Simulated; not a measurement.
# Hf2S: further runs on a relaxed guess

Aim: for this structure of Hf2S, see whether it has a gap, which orbitals make up the states near it and how charge is shared.

Computed with an electronic-structure code (DFT PBE, scalar-relativistic, plane waves, PAW, unless a step's input says otherwise).

## Step 1: The system as given

It takes space group P6/mmm (No. 191, hexagonal). The conventional cell has a = 3.202 Å, b = 3.202 Å, c = 7.790 Å, α = 90.00°, β = 90.00°, γ = 120.00°. Hf (site symmetry 6mm) is surrounded by 1 S at 2.35 Å. Around S (site symmetry 6/mmm) lie 2 Hf at 2.35 Å.

Coordinates:

```cif
data_structure
_symmetry_space_group_name_H-M 'P 1'
_symmetry_Int_Tables_number 1
_cell_length_a 3.2024
_cell_length_b 3.2024
_cell_length_c 7.7903
_cell_angle_alpha 90.000
_cell_angle_beta 90.000
_cell_angle_gamma 120.000
_cell_volume 69.19
loop_
_atom_site_label
_atom_site_type_symbol
_atom_site_fract_x
_atom_site_fract_y
_atom_site_fract_z
_atom_site_occupancy
Hf1 Hf 0.00000 0.00000 0.80105 1
Hf2 Hf 0.00000 0.00000 0.19895 1
S1 S 0.00000 0.00000 0.50000 1
```

It is the end of an earlier relaxation with the same method, from a generated guess; it needn't be the stable form of this composition. At a tolerance of 0.05 Å it has space group P6/mmm (No. 191); it has 23.06 Å³/atom, an uncorrected energy of +0.12 eV/atom over the elements.

## Step 2: Bands, states and charges

Contents of input.yaml:

```yaml
crystal:
  lattice:
    - [3.202420651, 0.0, 0.0]
    - [-1.6012103255, 2.7733776374, 0.0]
    - [0.0, 0.0, 7.7902766107]
  atoms:
    - { symbol: Hf, position: [0.0, 0.0, 0.801046575] }
    - { symbol: Hf, position: [0.0, 0.0, 0.198953425] }
    - { symbol: S, position: [0.0, 0.0, 0.5] }
basis:
  ecutwfc: 420
kpoints:
  mp_grid: { grid: [18, 18, 6] }
  band_path:
    path:
      - [[0.0, 0.0, 0.0], [0.5, 0.0, 0.0], [0.33333333, 0.33333333, 0.0], [0.0, 0.0, 0.0], [0.0, 0.0, 0.5], [0.5, 0.0, 0.5], [0.33333333, 0.33333333, 0.5], [0.0, 0.0, 0.5]]
      - [[0.5, 0.0, 0.5], [0.5, 0.0, 0.0]]
      - [[0.33333333, 0.33333333, 0.5], [0.33333333, 0.33333333, 0.0]]
    npoints: 14
hamiltonian:
  xc: pbe
scf:
  occupations: { method: gaussian, width: 0.1 }
  n_extra_bands: 7
output:
  forces: true
  stress: true
  eigenvalues: true
  populations: true
  dos: { projected: true, de: 0.02, nscf_kmesh: { grid: [22, 22, 8] } }
  bader: true
  write_density: true
  write_potential: true
  elf: true
  volumetric_format: npy
```

On the command line:

```console
$ dft run input.yaml --threads 1 --pin off --max-ram 2560MiB --backend cpu --events-out ev --progress --plain --runs-dir out
```

Log:

```text
Warning: RAYON_NUM_THREADS=1 ignored (pool sized by the plan → 1); use --threads N
scf.n_extra_bands = 7 over 29 filled bands (N_el = 58.0): the run solves 36 bands
Engine: dft, x86_64-unknown-linux-gnu
Pseudopotentials: kind: paw
Pseudopotential: Hf, paw, valence charge 26, recommended cutoff 420 eV (normal), Hf.paw
Pseudopotential: S, paw, valence charge 6, recommended cutoff 420 eV (normal), S.paw
Functional definition: PBE
  parameter kappa = 0.804
  parameter beta = 0.06672455060314922
  exchange = pbe_x(kappa = kappa, mu = beta*pi^2/3)
  correlation = pbe_c(beta = beta)
Crystal: 3 atoms, lattice volume = 69.190 Å³
Basis set: ecut = 420 eV, 1359 PW (Γ), exchange–correlation on 48×48×108 points (8 copies of the dense FFT grid, shifted against one another)
Bands: 36, of which v1, the nominal top of the filled ones, is band 29 counted from 1 (28 counted from 0)
Symmetry: 24 space group operations
Space group: P6/mmm (ITA 191), of the structure as read, at distance tolerance 4.1e-5 Å
k-points: 148 of 1944
Non-local potential: Hf, projectors of the file, l = 0: 3, l = 1: 2, l = 2: 2, l = 3: 3
Non-local potential: S, projectors of the file, l = 0: 2, l = 1: 2, l = 2: 2
PAW form: soft (Blöchl's): semilocal exchange-correlation on the pseudo side does not see the compensation charge
PAW one-centre angular grid: Hf, 590 points (default); XC on 64 Gauss nodes
PAW one-centre angular grid: S, 110 points (default); XC on 64 Gauss nodes
Initial density: superposition of atomic densities (neutral atoms: chi_scale 0, normalization atom), corrected by the library's trained network
Initial wavefunctions: pseudopotential atomic-orbital guess
Functional: x = pbe(κ = 0.804, μ = 0.2195149727645171), c = pbe(β = 0.06672455060314922)
SCF iter   1: F=—  HF=-32344.520228 eV  |F-HF|=—  |Δ(HF+E_count)|=         —  Δρ=1.61e-2  dr2=5.03e-1  ethr=1.77e-3  ⟨swp⟩=5.2  Hψ=18554  notcnv=0
preconditioner: auto → Kerker (q_TF=auto, 2.649 Å⁻¹)  [metal: Δε(μ)=0.025 eV  Ē_g=16.588 eV  σ=0.100 eV  W_gap=0.14  n_scr=24 (ndim 8)  ℏωp=32.8 eV  f_vac=0.000  D(μ)=1.92/eV (n_scr^D=4)]
SCF iter   2: F=—  HF=-32344.452132 eV  |F-HF|=—  |Δ(HF+E_count)|=   6.81e-2  Δρ=5.36e-3  dr2=4.90e-2  ethr=8.67e-4  ⟨swp⟩=1.0  Hψ=6515  notcnv=0  defer=21
SCF iter   3: F=—  HF=-32344.443230 eV  |F-HF|=—  |Δ(HF+E_count)|=   8.90e-3  Δρ=2.48e-3  dr2=1.20e-2  ethr=8.46e-5  ⟨swp⟩=1.8  Hψ=6078  notcnv=0  defer=21
SCF iter   4: F=—  HF=-32344.442442 eV  |F-HF|=—  |Δ(HF+E_count)|=   7.88e-4  Δρ=1.40e-3  dr2=3.01e-3  ethr=2.06e-5  ⟨swp⟩=2.0  Hψ=8029  notcnv=0  defer=21
SCF iter   5: F=—  HF=-32344.440774 eV  |F-HF|=—  |Δ(HF+E_count)|=   1.67e-3  Δρ=5.03e-4  dr2=3.80e-4  ethr=5.19e-6  ⟨swp⟩=2.0  Hψ=8313  notcnv=0  defer=21
SCF iter   6: F=—  HF=-32344.440711 eV  |F-HF|=—  |Δ(HF+E_count)|=   6.24e-5  Δρ=2.75e-4  dr2=2.02e-4  ethr=6.55e-7  ⟨swp⟩=2.0  Hψ=7358  notcnv=0  defer=21
SCF iter   7: F=—  HF=-32344.440695 eV  |F-HF|=—  |Δ(HF+E_count)|=   1.60e-5  Δρ=5.86e-5  dr2=1.01e-5  ethr=3.49e-7  ⟨swp⟩=1.5  Hψ=5230  notcnv=0  defer=21
SCF iter   8: F=—  HF=-32344.440710 eV  |F-HF|=—  |Δ(HF+E_count)|=   1.42e-5  Δρ=2.36e-5  dr2=2.12e-6  ethr=1.75e-8  ⟨swp⟩=2.2  Hψ=8256  notcnv=0  defer=42
SCF iter   9: F=—  HF=-32344.440709 eV  |F-HF|=—  |Δ(HF+E_count)|=   1.70e-7  Δρ=8.43e-6  dr2=3.08e-7  ethr=3.66e-9  ⟨swp⟩=1.2  Hψ=5148  notcnv=0  defer=42
SCF iter  10: F=-32344.440709 eV  HF=-32344.440709 eV  |F-HF|=3.22e-9  |Δ(HF+E_count)|=   3.13e-8  Δρ=1.69e-6  dr2=3.64e-9  ethr=1.72e-10  ⟨swp⟩=11.8  Hψ=36414  notcnv=0
SCF 1 converged in 10 iterations: F = -32344.440709 eV  dr2 = 3.64e-9
NSCF: frozen V_eff on 129 k-points
NSCF: frozen V_eff on 260 k-points
SCF converged after 10 iterations
Free energy (F): -32344.440709 eV
Harris-Foulkes:  -32344.440709 eV  (|F-HF|=3.22e-9)
Internal energy: -32344.422943 eV  (E = F + TS)
E sigma→0 (E₀):  -32344.431826 eV
Entropy (-TS):   -0.017766 eV (-5.922 meV/atom)
Fermi energy:    14.357621 eV
--- Per-component energies (eV) ---
  E_band       = -178.306033
  E_kinetic    = 953.550023
  E_local      = -12669.324000  (includes V_loc(G=0)·N_el)
  E_nonlocal   = -2460.153542
  E_hartree    = 5887.087981
  E_xc         = -695.792741
  E_vxc        = -617.844481  (∫ρ·V_xc dr)
  E_paw        = -14454.935118  (= ΣΔE_a)
  E_vpaw       = 2841.293814  (= ΣTr[D̂ρ^β])
  E_aug_tail   = -0.000001  (compensation charges beyond the density's cutoff)
  E_ewald      = -8904.855545
  E_smearing   = -0.017766  (= −TS)
  E_closure    = -0.000000  (closes the sum)
  Σ components = -32344.440709   (vs F -32344.440709, Δ=0.00e0)
--- Forces (eV/Å), atoms counted from 1 ---
  atom   1  Hf    -0.00000000     0.00000000    -0.00258608
  atom   2  Hf     0.00000000     0.00000000     0.00258608
  atom   3  S      0.00000000     0.00000000     0.00000000
  max |Σ_I F_I| component: 4.34e-19 eV/Å
--- Stress (GPa, compression-positive) ---
       -0.025236       0.000000       0.000000
        0.000000      -0.025236       0.000000
        0.000000       0.000000      -0.024397
  P = ⅓ Tr σ = -0.0250 GPa (-0.250 kbar)
--- Band table (eV; the first three rows and the last of 148) ---
  k-point 0: bands = ["-47.7983", "-47.7847", "-16.7340", "-16.4608", "-16.1589", "-16.1589", "-16.1370", "-16.1370", "0.7763", "2.2072", "2.2085", "2.2414", "2.2414", "2.2468", "2.2468", "2.2486", "2.2654", "2.2654", "2.2696", "2.2824", "2.2824", "2.2828", "2.2830", "8.7335", "9.0139", "11.2446", "13.2071", "14.5173", "14.5173", "15.8077", "15.8077", "16.1302", "16.1302", "18.5581", "18.5581", "18.7723"]
  k-point 1: bands = ["-47.7983", "-47.7847", "-16.7304", "-16.4647", "-16.1588", "-16.1588", "-16.1371", "-16.1371", "0.7875", "2.2072", "2.2085", "2.2392", "2.2414", "2.2414", "2.2468", "2.2468", "2.2657", "2.2657", "2.2821", "2.2821", "2.2822", "2.2828", "2.2830", "8.2673", "9.5246", "11.1628", "13.3109", "14.5388", "14.5388", "15.8151", "15.8151", "16.1215", "16.1215", "18.0818", "18.0818", "19.2952"]
  k-point 2: bands = ["-47.7983", "-47.7848", "-16.7227", "-16.4729", "-16.1587", "-16.1587", "-16.1372", "-16.1372", "0.8100", "2.2072", "2.2084", "2.2291", "2.2415", "2.2415", "2.2467", "2.2467", "2.2663", "2.2663", "2.2815", "2.2815", "2.2828", "2.2830", "2.2989", "7.8528", "10.0874", "10.9397", "13.5328", "14.5843", "14.5843", "15.8314", "15.8314", "16.1027", "16.1027", "17.6776", "17.6776", "19.3559"]
  k-point 147: bands = ["-47.7595", "-47.7464", "-16.6250", "-16.5361", "-16.5361", "-16.5075", "-16.5075", "-16.3963", "2.0722", "2.2207", "2.2219", "2.2455", "2.2455", "2.2468", "2.2505", "2.2505", "2.2547", "2.2547", "2.2607", "2.2607", "2.2634", "2.2637", "2.8072", "10.2312", "10.4708", "10.4708", "13.4692", "13.4692", "14.3731", "14.3731", "15.3668", "15.3668", "17.1161", "17.8345", "17.8345", "19.3768"]
--- Löwdin populations: 3 sites ---
  site symbol       q [e]
     0     Hf     25.8573
     1     Hf     25.8573
     2      S      6.1027
  spilling = 0.003151 (of n_electrons = 58.000000)
--- Bader charges: 3 sites ---
  site symbol  charge [e]  shift [e]
     0     Hf      0.4419     0.0003
     1     Hf      0.4419     0.0003
     2      S     -0.8837     0.0006
  estimated error of the sums over rays = 2.4e-4 e
```

It took 65 s on 1 thread of Intel Xeon Platinum 8259CL at 2.50GHz (Skylake/Cascade Lake), shared host; peak memory 0.72 GiB.

Site by site:

| atom | Löwdin electrons | Bader charge (e) | Bader volume (Å³) |
| --- | --- | --- | --- |
| Hf1 | 25.86 | +0.44 | 23.8 |
| Hf2 | 25.86 | +0.44 | 23.8 |
| S3 | 6.10 | -0.88 | 21.7 |

The Löwdin counts miss 0.18 of the 58 electrons, which the atomic orbitals do not span, so they are no charges.

From bands.tsv, the levels nearest the Fermi level at the path's corners, in eV from the Fermi level:

| point | band 26 | band 27 | band 28 | band 29 | band 30 | band 31 | band 32 | band 33 |
| --- | --- | --- | --- | --- | --- | --- | --- | --- |
| Γ | -3.11 | -1.15 | 0.16 | 0.16 | 1.45 | 1.45 | 1.77 | 1.77 |
| M | -2.41 | -1.58 | -1.16 | -1.04 | -0.15 | 0.52 | 3.35 | 3.38 |
| K | -3.52 | -0.83 | -0.83 | 0.11 | 0.11 | 0.77 | 1.81 | 1.81 |
| Γ | -3.11 | -1.15 | 0.16 | 0.16 | 1.45 | 1.45 | 1.77 | 1.77 |
| A | -3.67 | -0.70 | 0.25 | 0.25 | 1.48 | 1.48 | 1.74 | 1.74 |
| L | -2.08 | -1.82 | -1.73 | -0.95 | 0.90 | 2.14 | 2.15 | 2.65 |
| H | -3.89 | -0.89 | -0.89 | 0.01 | 0.01 | 1.01 | 1.01 | 2.76 |
| A | -3.67 | -0.70 | 0.25 | 0.25 | 1.48 | 1.48 | 1.74 | 1.74 |
| L | -2.08 | -1.82 | -1.73 | -0.95 | 0.90 | 2.14 | 2.15 | 2.65 |
| M | -2.41 | -1.58 | -1.16 | -1.04 | -0.15 | 0.52 | 3.35 | 3.38 |
| H | -3.89 | -0.89 | -0.89 | 0.01 | 0.01 | 1.01 | 1.01 | 2.76 |
| K | -3.52 | -0.83 | -0.83 | 0.11 | 0.11 | 0.77 | 1.81 | 1.81 |

States per cell in windows of 1 eV, from dos.tsv and pdos.tsv (zero at the Fermi level):

| from | to | total | Hf 6s | Hf 5d | S 3p |
| --- | --- | --- | --- | --- | --- |
| -6 | -5 | 0.51 | 0.22 | 0.04 | 0.23 |
| -5 | -4 | 2.33 | 0.31 | 0.52 | 1.44 |
| -4 | -3 | 1.44 | 0.28 | 0.39 | 0.70 |
| -3 | -2 | 1.69 | 0.29 | 0.86 | 0.48 |
| -2 | -1 | 2.99 | 0.23 | 2.05 | 0.61 |
| -1 | 0 | 2.93 | 0.09 | 1.90 | 0.83 |
| 0 | 1 | 2.98 | 0.17 | 2.31 | 0.17 |
| 1 | 2 | 2.47 | 0.17 | 1.97 | 0.15 |
| 2 | 3 | 3.95 | 0.20 | 3.03 | 0.42 |

The solved bands begin to run out at 3.6 eV, so nothing above is shown.

A further 46 or so states lie below the table's range.

Density in a lattice plane of the grid's cell (edges 3.20 and 7.79 Å, at 0.000 of the third edge), which holds Hf and S.

Values in e/Å³, 12 rows by 6 columns:
```
 1.56  0.58  0.16  0.12  0.16  0.58
26.56  7.96  0.48  0.19  0.48  7.96
18.04  5.46  0.38  0.16  0.38  5.46
 0.77  0.40  0.14  0.09  0.14  0.40
 1.20  0.86  0.25  0.10  0.25  0.86
 0.07  1.08  0.39  0.12  0.39  1.08
 1.20  0.86  0.25  0.10  0.25  0.86
 0.77  0.40  0.14  0.09  0.14  0.40
18.04  5.46  0.38  0.16  0.38  5.46
26.56  7.96  0.48  0.19  0.48  7.96
 1.56  0.58  0.16  0.12  0.16  0.58
 0.15  0.13  0.11  0.10  0.11  0.13
```
Columns run along the first of these edges and rows up along the second, over one cell in 6 and 12 even steps from the bottom left corner. Atoms in the plane (fractional): Hf at (0.00, 0.80), Hf at (0.00, 0.20), S at (0.00, 0.50).

ELF in the same plane.

Values, 12 rows by 6 columns:
```
0.51 0.24 0.16 0.39 0.16 0.24
0.82 0.78 0.22 0.34 0.22 0.78
0.85 0.73 0.18 0.30 0.18 0.73
0.26 0.18 0.14 0.15 0.14 0.18
0.79 0.85 0.61 0.11 0.61 0.85
0.01 0.68 0.72 0.11 0.72 0.68
0.79 0.85 0.61 0.11 0.61 0.85
0.26 0.18 0.14 0.15 0.14 0.18
0.85 0.73 0.18 0.30 0.18 0.73
0.82 0.78 0.22 0.34 0.22 0.78
0.51 0.24 0.16 0.39 0.16 0.24
0.13 0.20 0.42 0.53 0.42 0.20
```
Columns run along the first of these edges and rows up along the second, over one cell in 6 and 12 even steps from the bottom left corner. Atoms in the plane (fractional): Hf at (0.00, 0.80), Hf at (0.00, 0.20), S at (0.00, 0.50).

Both are smooth fields of the valence electrons: close to the nuclei they are not physical.

Maxima of ELF outside the ion cores: 0.86 in the shell around S, 0.8 Å from S; 0.63 between the atoms, 1.8 Å from Hf.

## Step 3: Changing settings: scf.algorithm direct_min

Contents of input.yaml:

```yaml
crystal:
  lattice:
    - [3.202420651, 0.0, 0.0]
    - [-1.6012103255, 2.7733776374, 0.0]
    - [0.0, 0.0, 7.7902766107]
  atoms:
    - { symbol: Hf, position: [0.0, 0.0, 0.801046575] }
    - { symbol: Hf, position: [0.0, 0.0, 0.198953425] }
    - { symbol: S, position: [0.0, 0.0, 0.5] }
basis:
  ecutwfc: 420
kpoints:
  mp_grid: { grid: [18, 18, 6] }
hamiltonian:
  xc: pbe
scf:
  occupations: { method: gaussian, width: 0.1 }
  algorithm: direct_min
output:
  forces: true
  eigenvalues: true
  stress: true
```

On the command line:

```console
$ dft run input.yaml --threads 1 --pin off --max-ram 2560MiB --backend cpu --events-out ev --progress --plain --runs-dir out
```

Log (excerpt; [...] marks lines left out):

```text
Warning: RAYON_NUM_THREADS=1 ignored (pool sized by the plan → 1); use --threads N
[...]
[... 4 set-up lines as earlier in the session ...]
[...]
Crystal: 3 atoms, lattice volume = 69.190 Å³
Basis set: ecut = 420 eV, 1359 PW (Γ), exchange–correlation on 48×48×108 points (8 copies of the dense FFT grid, shifted against one another)
Bands: 35, of which v1, the nominal top of the filled ones, is band 29 counted from 1 (28 counted from 0)
[... 2 set-up lines as earlier in the session ...]
k-points: 148 of 1944
[...]
SCF iter   1: F=—  HF=-32344.519860 eV  |F-HF|=—  |Δ(HF+E_count)|=         —  Δρ=1.60e-2  dr2=5.01e-1  ethr=1.77e-3  ⟨swp⟩=5.9  Hψ=19671  notcnv=0
[...]
SCF iter   7: F=-32344.440709 eV  HF=-32344.440709 eV  |F-HF|=4.80e-10  |Δ(HF+E_count)|=   4.02e-9  Δρ=3.95e-7  dr2=1.54e-10  ethr=3.36e-11  ⟨swp⟩=3.5  Hψ=11224  notcnv=0
[...]
SCF converged after 7 iterations
Stability not checked: this state was not tested for a lower state beside it, because a direct minimisation reached the state, and no test of it is asked (direct_minimisation; see scf.lower_state_search)
Free energy (F): -32344.440709 eV
[...]
E sigma→0 (E₀):  -32344.431826 eV
Entropy (-TS):   -0.017766 eV (-5.922 meV/atom)
Fermi energy:    14.357633 eV
[...]
--- Forces (eV/Å), atoms counted from 1 ---
  atom   1  Hf     0.00000000     0.00000000    -0.00264757
  atom   2  Hf     0.00000000     0.00000000     0.00264757
  atom   3  S      0.00000000    -0.00000000     0.00000000
[...]
--- Stress (GPa, compression-positive) ---
       -0.025049       0.000000       0.000000
       -0.000000      -0.025049       0.000000
        0.000000       0.000000      -0.024391
  P = ⅓ Tr σ = -0.0248 GPa (-0.248 kbar)
--- Band table (eV; the first three rows and the last of 148) ---
[...]
```

It took 88 s on 1 thread of Intel Xeon Platinum 8259CL at 2.50GHz (Skylake/Cascade Lake), shared host; peak memory 1.1 GiB.

| run | ending | energy change | pressure (GPa) | gap (eV) | force (eV/Å) | cycles | time |
| --- | --- | --- | --- | --- | --- | --- | --- |
| step 2 | converged | 0 | 0.0 | 0.00 | 0.00 | 10 | 65 s |
| variant | converged | 0.0 meV/atom | 0.0 | 0.00 | 0.00 | 7 | 88 s |

With the changed solver the energy agrees within 0.5 meV/atom.

## Step 4: Outcome

| quantity | value |
| --- | --- |
| gap | none (metal) |
| states at the Fermi level | 3.53 per eV per cell |
| Bader charges | Hf +0.44, S -0.88 e |

**Reading.** Bands cross the Fermi level: a metal at this level of theory. Of the projected weight within 0.25 eV of the Fermi level, the largest part is Hf 5d (76 %). Bader charges reach 0.9 e, so charge transfer in this metal is moderate. These runs have no spin-orbit coupling; with Hf it would split and shift bands.
